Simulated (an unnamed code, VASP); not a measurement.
One calculation of Mg, two programs

```xyz
1
Lattice="2.8576 0.0000 0.0000 0.0000 2.8576 0.0000 0.0000 0.0000 2.8576" Properties=species:S:1:pos:R:3 pbc="T T T"
Mg    0.0000    0.0000    0.0000
```

Alike in both runs: task relaxation of cell and atoms; functional LDA; k mesh 15 × 15 × 15; occupations fermi-dirac, width 0.05 eV; no spin polarisation.

|  | VASP | unnamed code |
| --- | --- | --- |
| version | VASP 6.6.1 | unnamed code |
| potentials or method | VASP PAW LDA potentials, release 64 (Mg) | PAW with the unnamed code's default frozen-core files, scalar-relativistic |
| plane-wave cutoff (eV) | 600 | 420 |
| valence electrons in the cell | 2 | 10 |

|  | VASP | unnamed code | unnamed code less VASP |
| --- | --- | --- | --- |
| relaxed volume (Å³/atom) | 25.71 | 25.91 | +0.200 |
| relaxed cell length with the largest relative difference (Å) | 2.951 | 2.959 | +0.0076 |
| energy change over the relaxation (meV/atom) | -21 | -24 | -3.4 |

The two sets of potentials don't hold the same shells in valence.

Run times:

- unnamed code: 5.9 s of wall time on 1 thread of an Arm Neoverse V1, started by `dft run input.yaml --threads 1 --pin off --max-ram 2048MiB --backend cpu --events-out ev --progress --plain --runs-dir out`.

Each run was timed once on a host shared with other jobs, which can slow it. The unnamed code's time covers its whole relaxation, of 5 steps. The unnamed code was a development build. These times show the scale of the cost.
